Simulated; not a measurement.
Method: DFT PBE, scalar-relativistic, plane waves, PAW. All cells share a 420 eV cutoff and Γ-centred k meshes spaced at most about 0.3 Å⁻¹ (about 0.25 or finer for metals, 2π included). No spin polarisation.

All energies are static (0 K, no zero-point motion).

Compare these two cells of Ca5SnN, each relaxed at this level.

A.

```xyz
7
Lattice="3.6896 0.0000 0.0000 -1.8448 3.1953 0.0000 0.0000 0.0000 17.9924" Properties=species:S:1:pos:R:3 pbc="T T T"
Ca    0.0000    2.1302    8.5964
Ca    1.8448    1.0651   11.9463
Ca    0.0000    2.1302    0.8045
Ca    1.8448    1.0651    3.2830
Ca    0.0000    0.0000   15.1922
Sn    0.0000    0.0000    6.0713
N     0.0000    0.0000    1.9660
```

B.

```xyz
7
Lattice="6.2663 -2.4959 0.0000 6.2663 2.4959 0.0000 -4.1135 0.0000 7.1313" Properties=species:S:1:pos:R:3 pbc="T T T"
Ca    0.2467    0.0000    1.9422
Ca    1.3128    0.0000    6.1135
Ca    7.6499    0.0000    3.9321
Ca    9.0994    0.0000    0.3936
Ca    3.7510    0.0000    3.6766
Sn   -2.4118    0.0000    5.9776
N     1.5037    0.0000    3.8154
```

Problem. Which form is favoured at zero pressure, and by what margin per atom?

Solution. B is lower, by 52 meV/atom. A has space group P3m1 (No. 156), 30.3 Å³/atom and no gap on its mesh; B has space group Cm (No. 8), 31.9 Å³/atom and no gap. Counting Ca or Sn atoms around N (for each partner element, those within 1.25 times its shortest distance or 1.15 times the sum of covalent radii, where it is the nearest in units of that sum or under 1.3), A has N 6 and B has N 5. The lower one is the more open, so pressure narrows the difference. In A, Ca on its first site is surrounded by 3 Sn at 3.30 Å, 6 Ca at 3.69 Å and 3 Ca at 3.97 Å; Sn is surrounded by 3 Ca at 3.30 Å, 3 Ca at 3.51 Å, 6 Sn at 3.69 Å and 1 N at 4.11 Å; around N lie 6 Ca at 2.43–2.50 Å, 6 N at 3.69 Å and 1 Sn at 4.11 Å; 4 more sites not described. In B, Ca on its first site has 1 N at 2.26 Å, 2 Ca at 3.39 Å and 1 Sn at 3.42 Å; around Sn lie 9 Ca at 3.15–3.73 Å and 2 N at 4.05 Å; N has 3 Ca at 2.25–2.31 Å, 2 Ca at 2.50 Å and 2 Sn at 4.05 Å; 4 more sites not described. Both come from invented guesses.

A magnetic state wasn't ruled out in cells without spin, among them P3m1, Cm. Cells relaxed within their symmetry can be saddle points.
